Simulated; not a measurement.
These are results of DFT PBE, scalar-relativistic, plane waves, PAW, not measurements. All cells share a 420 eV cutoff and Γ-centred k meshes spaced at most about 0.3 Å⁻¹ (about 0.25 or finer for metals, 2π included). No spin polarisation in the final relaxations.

All energies are static (0 K, no zero-point motion). All come from trial cells, and lower structures may exist.

Problem. Order these relaxed structures of Sc3GaN4 by energy, lowest first, with the energy over the lowest of them.
A.

Space group P4/mmm (No. 123). a = 3.164 Å, b = 3.164 Å, c = 8.897 Å, α = 90.00°, β = 90.00°, γ = 90.00°
```tsv
atom	site	symmetry	x	y	z
Sc	2g	4mm	0.0000	0.0000	0.7565
Sc	1d	4/mmm	0.5000	0.5000	0.5000
Ga	1c	4/mmm	0.5000	0.5000	0.0000
N	1a	4/mmm	0.0000	0.0000	0.0000
N	2h	4mm	0.5000	0.5000	0.2452
N	1b	4/mmm	0.0000	0.0000	0.5000
```

B.

Space group Pm-3m (No. 221). a = 4.470 Å, b = 4.470 Å, c = 4.470 Å, α = 90.00°, β = 90.00°, γ = 90.00°
| atom | site | symmetry | x | y | z |
| --- | --- | --- | --- | --- | --- |
| Sc | 3d | 4/mm.m | 0.5000 | 0.0000 | 0.0000 |
| Ga | 1b | m-3m | 0.5000 | 0.5000 | 0.5000 |
| N | 3c | 4/mm.m | 0.0000 | 0.5000 | 0.5000 |
| N | 1a | m-3m | 0.0000 | 0.0000 | 0.0000 |

C.

Space group P-43m (No. 215). a = 4.809 Å, b = 4.809 Å, c = 4.809 Å, α = 90.00°, β = 90.00°, γ = 90.00°
```
atom  site  symmetry       x       y       z
  Sc    3d     -42.m  0.0000  0.0000  0.5000
  Ga    1b      -43m  0.5000  0.5000  0.5000
   N    4e       .3m  0.2569  0.2569  0.2569
```

Solution. A (0 meV/atom), B (16 meV/atom), C (131 meV/atom). Forms: A Sc and Ga ordered on rock salt sites, P4/mmm; B Sc and Ga ordered on rock salt sites, Pm-3m; C Sc and Ga ordered on zinc blende sites, P-43m. Counting N atoms around Ga and Sc (those within 1.25 times the shortest such distance or 1.15 times the sum of covalent radii): A has Sc 6, Ga 6; B has Sc 6, Ga 6; C has Sc 4, Ga 4.

Cells relaxed within their symmetry can be saddle points. Some types were kept out of the candidates beforehand, so the set may lack a known form.

Run times: 3 of the runs behind this (PBE cell relaxation; inputs of 8 atoms) took 16 to 23 s of wall time each, on one thread of Intel Xeon 6975P-C (Granite Rapids). Launch command: `dft run input.yaml --threads 1 --pin off --max-ram 2560MiB --backend cpu --events-out ev --progress --plain --runs-dir out`. The hosts were shared, and the program was a development build.
